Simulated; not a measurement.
The elements of this relaxed trial crystal are hidden behind letters.

```
lattice vectors (Å)
   3.2860    0.0000    0.0000
  -1.6430    2.8458    0.0000
   0.0000    0.0000   11.6606
fractional positions
X 0.0000 0.0000 0.3270
X 0.0000 0.0000 0.6730
Z 0.0000 0.0000 0.0000
Q 0.3333 0.6667 0.0982
Q 0.3333 0.6667 0.9018
Q 0.3333 0.6667 0.5000
```

Computed with an electronic-structure code, DFT PBE, scalar-relativistic, plane waves, PAW. The final run on the 6-atom cell used 420 eV, a Γ-centred 12×12×4 mesh, 0.10 eV smearing and collinear spin.

| Quantity | Value |
| --- | --- |
| Space group | P-6m2 (No. 187) |
| Conventional cell | a = 3.286 Å, c = 11.661 Å |
| Volume per atom | 18.17 Å³ |
| Density | 5.21 g/cm³ |
| Energy over the elements | −0.55 eV/atom |
| Gap on the 12×12×4 mesh of the 6-atom cell | 0 eV (a metal) |
| Net moment per atom | 0.10 μB |

Energies are uncorrected and count from the elements' standard states at the same level.

**Question.** X is an s-block element of period 6, Z is a p-block element of period 3 and Q is a p-block element of period 2. Which elements are they?

**Answer.** X = Cs, Z = Si, Q = O, so the formula is Cs2SiO3. Density times volume gives a mean mass of 5.21 × 18.17/1.6605 = 57.0 u per atom, and this set has 57.0 u. Around Cs lie 3 O at 2.77 Å, 3 O at 3.27 Å, 6 Cs at 3.29 Å and 1 Si at 3.81 Å; Si is surrounded by 6 O at 2.22 Å, 6 Si at 3.29 Å and 2 Cs at 3.81 Å; around O on a site of symmetry 3m lie 3 Si at 2.22 Å, 1 O at 2.29 Å, 3 Cs at 3.27 Å and 6 O at 3.29 Å; 1 more site not described. Other sets within the hints have nearly the same mass, so mass alone doesn't settle it; this one was computed.

The magnetic state reached may not be the lowest. A structure relaxed within its symmetry needn't be a true minimum.

Wall-clock times with 6 atoms in the input, where recorded: PBE single point, 43 s; PBE cell relaxation (2 runs), 4.7 to 11 min each. They ran on one thread of Arm Neoverse N1. Launch command: `dft run input.yaml --threads 1 --pin off --max-ram 2560MiB --backend cpu --events-out ev --progress --plain --runs-dir out`. This isn't a like-for-like benchmark. The hosts were shared, so the times are rough. The program was a development build.
